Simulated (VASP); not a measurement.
# PbTe: vacuum levels of a slab or layer

PbTe, slab, 6 atoms in the cell. R2SCAN; PAW potentials Pb_d, Te (PBE set).

Crystal: TePb, Pm-3m; Vacuum (Å): 25; k-point spacing in the plane (1/Å): 0.3; Face: (1 1 1); Atomic planes: 6; Dipole correction: yes; Starting cell: bulk cell relaxed first with the same functional.

## Input

INCAR:
```
PREC = Accurate
ENCUT = 310
EDIFF = 1E-6
ISMEAR = 0
SIGMA = 0.1
LREAL = F
LASPH = T
ALGO = Normal
NELM = 150
LWAVE = F
LCHARG = F
METAGGA = R2SCAN
LMIXTAU = T
KPAR = 4
LVHAR = T
LVACPOTAV = T
LDIPOL = T
IDIPOL = 3
DIPOL = 0.5 0.5 0.5
AMIN = 0.01
```

KPOINTS:
```
Automatic mesh
0
Gamma
  5 5 1
  0 0 0
```

POSCAR:
```
TePb
1.0
    5.6407731625      0.0000000000      0.0000000000
   -2.8203865813      4.8850528557      0.0000000000
    0.0000000000      0.0000000000     30.7570900031
Pb Te
3 3
Direct
    0.5000000000      0.2500000000      0.4438462156
    0.1666666667      0.5833333333      0.5187179281
    0.8333333334      0.9166666667      0.5935896407
    0.1666666667      0.5833333333      0.4064103593
    0.8333333333      0.9166666667      0.4812820719
    0.5000000000      0.2500000000      0.5561537844
```

Commands:
```
cat potpaw_PBE.64/Pb_d/POTCAR potpaw_PBE.64/Te/POTCAR > POTCAR
mpirun -np 4 vasp_std > vasp.out
```

## Result

- Work function, upper and lower face (eV): 3.25, 5.70
- Gap on the mesh (eV): 0.14

Work function: 3.25 eV on the upper face and 5.70 eV on the lower.

Limits: The face is cut as in the bulk; no reconstruction is tried; spin-orbit coupling, left out here, moves the band edges of Pb compounds by some tenths of an eV; this is an ideal polar cut with unlike, charged faces; real surfaces reconstruct or end otherwise, and the potential drops across the slab, so its band edges belong to unlike faces; band edges are those on the mesh, and even and odd meshes hold different points.

VASP 6.6.1 took 1000 s on 4 cores (Intel Xeon Platinum 8488C (Sapphire Rapids)), a shared host.
